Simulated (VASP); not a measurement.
# HfO₂, equation of state: which settings are enough?

HfO₂, Fm-3m (no. 225), 3 atoms in the cell. RevPBE; PAW potentials Hf_pv, O (PBE set). VASP 6.6.1.

Wanted: equilibrium volume within 0.05 %; bulk modulus within 0.4 %.

What the run is for: equation of state.

Caution: the series after EDIFF ran at its loose choice, so their scatter is partly unfinished convergence.

The series start from Plane-wave cutoff (eV): 520; k-point mesh: 8 × 8 × 8; Volumes: 5 from 0.92 to 1.08; Precision mode (PREC): Accurate; Electronic threshold (eV): 1e-6; Aspherical gradient terms in the spheres (LASPH): yes; Start of each volume: each volume from scratch. Each series keeps the choices made before it, and each single choice may use up half of a tolerance. Times cover all steps of a run.

## Plane-wave cutoff (eV)

| Plane-wave cutoff (eV) | Equilibrium volume (Å³/atom) | Bulk modulus (GPa) | Time (s) |
|---|---|---|---|
| 320 | 10.96 | 249.9 | 39 |
| 400 | 11.05 | 239.4 | 41 |
| 460 | 11.05 | 240.7 | 77 |
| 520 | 11.05 | 240.5 | 88 |
| 600 | 11.05 | 240.4 | 97 |
| 700 | 11.05 | 240.8 | 90 |
| 840 (reference) | 11.05 | 240.8 | 135 |

Chosen: 600, the loosest value from which every tighter one stays within half of the tolerance.

## k-point mesh

| k-point mesh | Equilibrium volume (Å³/atom) | Bulk modulus (GPa) | Time (s) |
|---|---|---|---|
| 3 × 3 × 3 | 11.05 | 240.5 | 32 |
| 4 × 4 × 4 | 11.05 | 240.8 | 40 |
| 5 × 5 × 5 | 11.05 | 240.7 | 48 |
| 6 × 6 × 6 | 11.05 | 240.8 | 67 |
| 8 × 8 × 8 | 11.05 | 240.4 | 97 |
| 9 × 9 × 9 | 11.05 | 240.4 | 121 |
| 12 × 12 × 12 (reference) | 11.05 | 240.6 | 212 |

Chosen: 3 × 3 × 3.

## Volumes

| Volumes | Equilibrium volume (Å³/atom) | Bulk modulus (GPa) | Time (s) |
|---|---|---|---|
| 5 from 0.88 to 1.12 | 11.05 | 240.8 | 28 |
| 5 from 0.92 to 1.08 | 11.05 | 240.5 | 32 |
| 7 from 0.91 to 1.09 (reference) | 11.04 | 241.6 | 40 |

Chosen: 7 from 0.91 to 1.09; the one before it in the list is off by more than half of the tolerance.

## Precision mode (PREC)

| Precision mode (PREC) | Equilibrium volume (Å³/atom) | Bulk modulus (GPa) | Time (s) |
|---|---|---|---|
| SingleN | 11.05 | 240.7 | 22 |
| Normal | 11.04 | 241.6 | 26 |
| Accurate (reference) | 11.04 | 241.6 | 40 |

Chosen: Normal.

## Electronic threshold (eV)

| Electronic threshold (eV) | Equilibrium volume (Å³/atom) | Bulk modulus (GPa) | Time (s) |
|---|---|---|---|
| 0.001 | 11.04 | 241.6 | 20 |
| 0.0001 | 11.04 | 241.6 | 22 |
| 1e-5 | 11.04 | 241.6 | 25 |
| 1e-6 | 11.04 | 241.6 | 26 |
| 1e-7 (reference) | 11.04 | 241.6 | 29 |

Chosen: 0.001.

## Aspherical gradient terms in the spheres (LASPH)

| Aspherical gradient terms in the spheres (LASPH) | Equilibrium volume (Å³/atom) | Bulk modulus (GPa) | Time (s) |
|---|---|---|---|
| no | 11.05 | 241.6 | 12 |
| yes (reference) | 11.04 | 241.6 | 20 |

Chosen: no.

## Start of each volume

| Start of each volume | Equilibrium volume (Å³/atom) | Bulk modulus (GPa) | Time (s) |
|---|---|---|---|
| each volume from scratch | 11.05 | 241.6 | 12 |
| orbitals of the volume before (WAVECAR) | 11.05 | 241.6 | 10 |

Chosen: orbitals of the volume before (WAVECAR); it saves 2.1 s of 12.

## All choices together

| Input | Equilibrium volume (Å³/atom) | Bulk modulus (GPa) |
|---|---|---|
| the program's defaults (naive) | 11.07 | 239.8 |
| chosen settings | 11.05 | 241.6 |
| reference settings throughout | 11.05 | 240.8 |

The tolerance is met.

## The input

INCAR:
```
GGA      = RE             # functional
ISMEAR   = 0              # smearing method
SIGMA    = 0.03           # smearing width, eV
LWAVE    = True           # write WAVECAR
LCHARG   = False          # write CHGCAR
ISIF     = 2              # what is computed and relaxed
NSW      = 0              # ionic steps
PREC     = Normal         # precision mode
LASPH    = False          # aspherical terms in the spheres
LREAL    = False          # projectors in reciprocal space
ALGO     = Normal         # electronic algorithm
EDIFF    = 0.001          # SCF threshold, eV
NELM     = 120            # most SCF steps
GGA_COMPAT= False        
ENCUT    = 600            # plane-wave cutoff, eV
EFERMI   = MIDGAP        
```

KPOINTS:
```
Automatic mesh
0
Gamma
  3 3 3
  0 0 0
```

POSCAR.step1:
```
HfO2
1.0
    0.0000000000      2.4783507671      2.4783507671
    2.4783507671      0.0000000000      2.4783507671
    2.4783507671      2.4783507671      0.0000000000
Hf O
1 2
Direct
    0.0000000000      0.0000000000      0.0000000000
    0.7500000000      0.7500000000      0.7500000000
    0.2500000000      0.2500000000      0.2500000000
```

POSCAR.step2:
```
HfO2
1.0
    0.0000000000      2.5052914730      2.5052914730
    2.5052914730      0.0000000000      2.5052914730
    2.5052914730      2.5052914730      0.0000000000
Hf O
1 2
Direct
    0.0000000000      0.0000000000      0.0000000000
    0.7500000000      0.7500000000      0.7500000000
    0.2500000000      0.2500000000      0.2500000000
```

POSCAR.step3:
```
HfO2
1.0
    0.0000000000      2.5316649003      2.5316649003
    2.5316649003      0.0000000000      2.5316649003
    2.5316649003      2.5316649003      0.0000000000
Hf O
1 2
Direct
    0.0000000000      0.0000000000      0.0000000000
    0.7500000000      0.7500000000      0.7500000000
    0.2500000000      0.2500000000      0.2500000000
```

POSCAR.step4:
```
HfO2
1.0
    0.0000000000      2.5575000000      2.5575000000
    2.5575000000      0.0000000000      2.5575000000
    2.5575000000      2.5575000000      0.0000000000
Hf O
1 2
Direct
    0.0000000000      0.0000000000      0.0000000000
    0.7500000000      0.7500000000      0.7500000000
    0.2500000000      0.2500000000      0.2500000000
```

POSCAR.step5:
```
HfO2
1.0
    0.0000000000      2.5828234291      2.5828234291
    2.5828234291      0.0000000000      2.5828234291
    2.5828234291      2.5828234291      0.0000000000
Hf O
1 2
Direct
    0.0000000000      0.0000000000      0.0000000000
    0.7500000000      0.7500000000      0.7500000000
    0.2500000000      0.2500000000      0.2500000000
```

POSCAR.step6:
```
HfO2
1.0
    0.0000000000      2.6076597933      2.6076597933
    2.6076597933      0.0000000000      2.6076597933
    2.6076597933      2.6076597933      0.0000000000
Hf O
1 2
Direct
    0.0000000000      0.0000000000      0.0000000000
    0.7500000000      0.7500000000      0.7500000000
    0.2500000000      0.2500000000      0.2500000000
```

POSCAR.step7:
```
HfO2
1.0
    0.0000000000      2.6320318583      2.6320318583
    2.6320318583      0.0000000000      2.6320318583
    2.6320318583      2.6320318583      0.0000000000
Hf O
1 2
Direct
    0.0000000000      0.0000000000      0.0000000000
    0.7500000000      0.7500000000      0.7500000000
    0.2500000000      0.2500000000      0.2500000000
```

Commands (each step's output is kept before the next begins):
```
cat potpaw_PBE.64/Hf_pv/POTCAR potpaw_PBE.64/O/POTCAR > POTCAR
cp POSCAR.step1 POSCAR
mpirun -np 1 vasp_std > vasp.out
cp POSCAR.step2 POSCAR
mpirun -np 1 vasp_std > vasp.out
cp POSCAR.step3 POSCAR
mpirun -np 1 vasp_std > vasp.out
cp POSCAR.step4 POSCAR
mpirun -np 1 vasp_std > vasp.out
cp POSCAR.step5 POSCAR
mpirun -np 1 vasp_std > vasp.out
cp POSCAR.step6 POSCAR
mpirun -np 1 vasp_std > vasp.out
cp POSCAR.step7 POSCAR
mpirun -np 1 vasp_std > vasp.out
```

The chosen input took VASP 6.6.1 10 s on 1 core (Intel Xeon Platinum 8259CL @ 2.50GHz (Skylake/Cascade Lake)), a shared host.

## An input that fails: cutoff far too low, on coarse grids (PREC = Low)

It runs to its end, but against the unchanged starting input it is off by 1.5 % in the equilibrium volume, 43 % in the bulk modulus.

Changes against the starting input:
```
(all steps)
- PREC = Accurate
- NELM = 120
- ENCUT = 520
+ PREC = Low
+ NELM = 86
+ ENCUT = 240
```
